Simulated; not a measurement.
Structure relaxation of CaBe

Method: DFT PBE, scalar-relativistic, plane waves, PAW. Cutoff 420 eV, Γ-centred k mesh, Gaussian smearing, no spin polarisation in the final step.

The start puts CaBe on the nickel arsenide structure type (P6_3/mmc, No. 194), with Ca in place of Ni, Be in place of As, at a guessed volume.

```xyz
4
Lattice="3.7647 0.0000 0.0000 -1.8823 3.2603 0.0000 0.0000 0.0000 5.3781" Properties=species:S:1:pos:R:3 pbc="T T T"
Ca    0.0000    0.0000    0.0000
Ca    0.0000    0.0000    2.6890
Be    0.0000    2.1735    1.3445
Be    1.8823    1.0868    4.0336
```

Cell and atoms relax at zero pressure; the relaxation can't lower the symmetry of the start. After a coarse first stage the cell is made exact in the group found at 0.06 Å.

Energies over the elements count from the elements' standard structures at the same level, with no empirical corrections.

Question: Describe the relaxed structure.

Answer: It keeps P6_3/mmc (No. 194), but not the shape of the type it started on. Conventional cell: a = 3.737 Å, c = 8.482 Å. Ca has 6 Be at 3.03 Å; Be has 6 Ca at 3.03 Å and 6 Be at 3.74 Å.

Space group P6_3/mmc (No. 194). a = 3.737 Å, b = 3.737 Å, c = 8.482 Å, α = 90.00°, β = 90.00°, γ = 120.00°
| atom | site | symmetry | x | y | z |
| --- | --- | --- | --- | --- | --- |
| Ca | 2a | -3m. | 0.0000 | 0.0000 | 0.0000 |
| Be | 2c | -6m2 | 0.3333 | 0.6667 | 0.2500 |

Question: What are its volume, energy, density and gap?

Answer: The volume per atom is 25.65 Å³ and the density is 1.59 g/cm³. The energy over the elements is 0.76 eV/atom and the gap on the 12×12×6 mesh is 0 eV (a metal).

The final run used a 12×12×6 mesh on its 4-atom cell and 0.10 eV smearing. The k mesh leaves about 4 meV/atom of noise in metals. A later test with randomly moved atoms lowered the energy by 537 meV/atom on a coarse mesh, so it isn't stable against such moves and is likely a saddle point held by symmetry. The steps took roughly 70 core-seconds in all.

Cost: 6 runs of about 20 core-minutes in all, on Arm Neoverse V1 (shared hosts).